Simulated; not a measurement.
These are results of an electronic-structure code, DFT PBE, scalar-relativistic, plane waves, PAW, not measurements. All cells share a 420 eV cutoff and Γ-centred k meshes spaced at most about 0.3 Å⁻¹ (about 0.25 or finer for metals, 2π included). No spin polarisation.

Temperature and zero-point effects are left out.

Question: Which of these relaxed structures of Ge4IrW is the lowest in energy?
A.

```cif
data_structure
_symmetry_space_group_name_H-M 'P6/mmm'
_symmetry_Int_Tables_number 191
_cell_length_a 4.6926
_cell_length_b 4.6926
_cell_length_c 5.2473
_cell_angle_alpha 90.000
_cell_angle_beta 90.000
_cell_angle_gamma 120.000
_cell_volume 100.07
loop_
_atom_site_label
_atom_site_type_symbol
_atom_site_symmetry_multiplicity
_atom_site_Wyckoff_symbol
_atom_site_fract_x
_atom_site_fract_y
_atom_site_fract_z
_atom_site_occupancy
Ge1 Ge 4 h 0.33333 0.66667 0.74943 1
Ir1 Ir 1 b 0.00000 0.00000 0.50000 1
W1 W 1 a 0.00000 0.00000 0.00000 1
```

B.

```cif
data_structure
_symmetry_space_group_name_H-M 'P-6m2'
_symmetry_Int_Tables_number 187
_cell_length_a 3.1153
_cell_length_b 3.1153
_cell_length_c 11.9072
_cell_angle_alpha 90.000
_cell_angle_beta 90.000
_cell_angle_gamma 120.000
_cell_volume 100.08
loop_
_atom_site_label
_atom_site_type_symbol
_atom_site_symmetry_multiplicity
_atom_site_Wyckoff_symbol
_atom_site_fract_x
_atom_site_fract_y
_atom_site_fract_z
_atom_site_occupancy
Ge1 Ge 2 i 0.66667 0.33333 0.16281 1
Ge2 Ge 2 h 0.33333 0.66667 0.34654 1
Ir1 Ir 1 b 0.00000 0.00000 0.50000 1
W1 W 1 a 0.00000 0.00000 0.00000 1
```

C.

```cif
data_structure
_symmetry_space_group_name_H-M 'F-43m'
_symmetry_Int_Tables_number 216
_cell_length_a 7.3803
_cell_length_b 7.3803
_cell_length_c 7.3803
_cell_angle_alpha 90.000
_cell_angle_beta 90.000
_cell_angle_gamma 90.000
_cell_volume 401.99
loop_
_atom_site_label
_atom_site_type_symbol
_atom_site_symmetry_multiplicity
_atom_site_Wyckoff_symbol
_atom_site_fract_x
_atom_site_fract_y
_atom_site_fract_z
_atom_site_occupancy
Ge1 Ge 16 e 0.87538 0.37538 0.87538 1
Ir1 Ir 4 d 0.25000 0.25000 0.75000 1
W1 W 4 a 0.00000 0.00000 0.00000 1
```

Answer: B. The next of these, A, lies 0.43 eV/atom higher. Forms: B P-6m2; A P6/mmm; C F-43m. Counting Ge atoms around Ir and W (those within 1.25 times the shortest such distance or 1.15 times the sum of covalent radii): B has Ir 6, W 6; A has Ir 12, W 12; C has Ir 12, W 12. A holds Ge–Ge bonds in all directions (shortest 2.62 Å); C holds Ge–Ge bonds in all directions (shortest 2.60 Å) (bonds between like non-metal atoms; other contacts aren't counted). All come from invented guesses. Even the lowest of the cells shown lies +0.15 eV/atom against the elements.

These runs have no spin–orbit coupling, which can matter for Ir and W. Cells relaxed within their symmetry can be saddle points. Some candidate types were left out of the draw beforehand, so a known form may be missing.
